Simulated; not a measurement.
**BaO (CsCl type): gap against strain (isotropic on every length)**

BaO built on the CsCl prototype, relaxed with r2SCAN in a plane-wave code, then strained (isotropic on every length; changes of length per length, axes as in the cell below) with the atoms relaxed again within the symmetry that is left. It is cubic, Pm-3m (No. 221); a = 3.319 Å in the conventional setting, 18.28 Å³ an atom. Ba has 8 O at 2.87 Å; O has 8 Ba at 2.87 Å. No spin polarisation and no zero-point or thermal motion; the cell was built from a prototype and may be hypothetical.

```yaml
crystal:
  lattice:
    - [3.31891, 0.00000, 0.00000]
    - [0.00000, 3.31891, 0.00000]
    - [0.00000, 0.00000, 3.31891]
  atoms:
    - { symbol: Ba, position: [0.00000, 0.00000, 0.00000] }
    - { symbol: O, position: [0.50000, 0.50000, 0.50000] }
```

Gaps are the least over each mesh (PBE 8×8×8, r2SCAN 8×8×8, HSE06 6×6×6 when unstrained) and the special points, which keep their unstrained names; stress is the change from the unstrained cell, compression positive.

```
strain (%)  gap, PBE (eV)  gap, r2SCAN (eV)  gap, HSE06 (eV)  edges, HSE06  mean stress, r2SCAN (GPa)  energy rise, r2SCAN (meV/atom)
     -5.46          1.658             2.113            2.987             Γ                     +21.47                           162.5
       0.0          1.858             2.275            3.175             Γ                       0.00                             0.0
     +3.98          1.905             2.294            3.192             Γ                      -7.74                            61.1
```

Question: Estimate the row for a strain of -4.32 %.

Answer:
```
strain (%)  gap, PBE (eV)  gap, r2SCAN (eV)  gap, HSE06 (eV)  edges, HSE06  mean stress, r2SCAN (GPa)  energy rise, r2SCAN (meV/atom)
     -4.32          1.716             2.164            3.046             Γ                     +15.55                            97.4
```

Between zero and the nearest strains the slope of the HSE06 gap against strain is +0.030 eV per percent for negative and +0.004 for positive strain.

Spin-orbit coupling is left out.

The meshes of the hybrids are coarse, so their gaps aren't converged to the digits shown.

Cost: 15 timed runs behind this (inputs of 2 atoms) took 0.91 s to 2.5 min of wall time each (median 6.6 s), on 2 to 4 threads of Arm Neoverse N1 (where recorded). Among them: PBE single point (3 runs), 0.91 to 2.1 s each on 4 threads; r2SCAN single point (4 runs), 2.1 to 6.6 s each on 2 to 4 threads; PBE band structure, 4.6 s on 2 threads; PBE relaxation, 20 s on 2 threads; r2SCAN relaxation, 24 s on 2 threads; HSE06 single point (4 runs), 37 s to 2.5 min each on 2 to 4 threads. Each time covers all that its run computed. Some hosts were shared, and the program was a development build.
